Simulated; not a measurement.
All numbers below come from DFT PBE, scalar-relativistic, plane waves, PAW. All cells share a 420 eV cutoff and Γ-centred k meshes spaced about 0.3 Å⁻¹ or finer (0.25 for metals, 2π included). No spin polarisation.

Relaxed forms of MgSe:

Cell 1.

```cif
data_structure
_symmetry_space_group_name_H-M 'Fm-3m'
_symmetry_Int_Tables_number 225
_cell_length_a 5.5076
_cell_length_b 5.5076
_cell_length_c 5.5076
_cell_angle_alpha 90.000
_cell_angle_beta 90.000
_cell_angle_gamma 90.000
_cell_volume 167.06
loop_
_atom_site_label
_atom_site_type_symbol
_atom_site_symmetry_multiplicity
_atom_site_Wyckoff_symbol
_atom_site_fract_x
_atom_site_fract_y
_atom_site_fract_z
_atom_site_occupancy
Mg1 Mg 4 b 0.50000 0.00000 0.00000 1
Se1 Se 4 a 0.00000 0.00000 0.00000 1
```

Cell 2.

```cif
data_structure
_symmetry_space_group_name_H-M 'P6_3mc'
_symmetry_Int_Tables_number 186
_cell_length_a 4.2575
_cell_length_b 4.2575
_cell_length_c 6.8629
_cell_angle_alpha 90.000
_cell_angle_beta 90.000
_cell_angle_gamma 120.000
_cell_volume 107.73
loop_
_atom_site_label
_atom_site_type_symbol
_atom_site_symmetry_multiplicity
_atom_site_Wyckoff_symbol
_atom_site_fract_x
_atom_site_fract_y
_atom_site_fract_z
_atom_site_occupancy
Mg1 Mg 2 b 0.66667 0.33333 0.49799 1
Se1 Se 2 b 0.66667 0.33333 0.87700 1
```

Cell 3.

```cif
data_structure
_symmetry_space_group_name_H-M 'P6_3/mmc'
_symmetry_Int_Tables_number 194
_cell_length_a 4.5375
_cell_length_b 4.5375
_cell_length_c 5.6389
_cell_angle_alpha 90.000
_cell_angle_beta 90.000
_cell_angle_gamma 120.000
_cell_volume 100.54
loop_
_atom_site_label
_atom_site_type_symbol
_atom_site_symmetry_multiplicity
_atom_site_Wyckoff_symbol
_atom_site_fract_x
_atom_site_fract_y
_atom_site_fract_z
_atom_site_occupancy
Mg1 Mg 2 d 0.33333 0.66667 0.75000 1
Se1 Se 2 c 0.33333 0.66667 0.25000 1
```

Cell 4.

```cif
data_structure
_symmetry_space_group_name_H-M 'P6_3/mmc'
_symmetry_Int_Tables_number 194
_cell_length_a 3.8752
_cell_length_b 3.8752
_cell_length_c 6.4508
_cell_angle_alpha 90.000
_cell_angle_beta 90.000
_cell_angle_gamma 120.000
_cell_volume 83.89
loop_
_atom_site_label
_atom_site_type_symbol
_atom_site_symmetry_multiplicity
_atom_site_Wyckoff_symbol
_atom_site_fract_x
_atom_site_fract_y
_atom_site_fract_z
_atom_site_occupancy
Mg1 Mg 2 a 0.00000 0.00000 0.00000 1
Se1 Se 2 c 0.33333 0.66667 0.25000 1
```

**Question.** Order them by Kohn–Sham gap, widest first, and say which is lowest in energy.

**Answer.** Gaps on the mesh: 2.55 eV for cell 2, 2.25 eV for cell 4, 1.96 eV for cell 3, 1.77 eV for cell 1. Lowest in energy is cell 2; cell 1 lies 20 meV/atom higher, cell 4 lies 26 meV/atom higher and cell 3 lies 43 meV/atom higher. The lowest form also has the widest gap. Counting Se atoms around Mg (those within 1.25 times the shortest such distance or 1.15 times the sum of covalent radii): cell 1 (rock salt type, Fm-3m, 20.9 Å³/atom) has Mg 6; cell 2 (wurtzite type, P6_3mc, 26.9 Å³/atom) has Mg 4; cell 3 (P6_3/mmc, 25.1 Å³/atom) has Mg 5; cell 4 (nickel arsenide type, P6_3/mmc, 21.0 Å³/atom) has Mg 6.

Gaps are read on each cell's k mesh and can be smaller between its points; Kohn–Sham gaps at this level usually fall short of measured ones. With atoms moved at random, cell 1 and cell 2 came back. Cell 3 and cell 4 had no clear such test and can be saddle points. Some structure types and database cells were kept out of the candidates from the start, so a known form may be missing.

Wall-clock times, where recorded: PBE cell relaxation (4 runs, 2 to 4 atoms), 1.8 to 9.9 s each on one thread; PBE phonon run, 49 s on 3 threads. They ran on AMD EPYC 9R45 (Zen 5). Launch command of the longest: `dft run input.yaml --threads 3 --pin off --max-ram 7680MiB --backend cpu --events-out ev --progress --plain --runs-dir out`. This isn't a like-for-like benchmark. The hosts were shared, and the program was a development build.
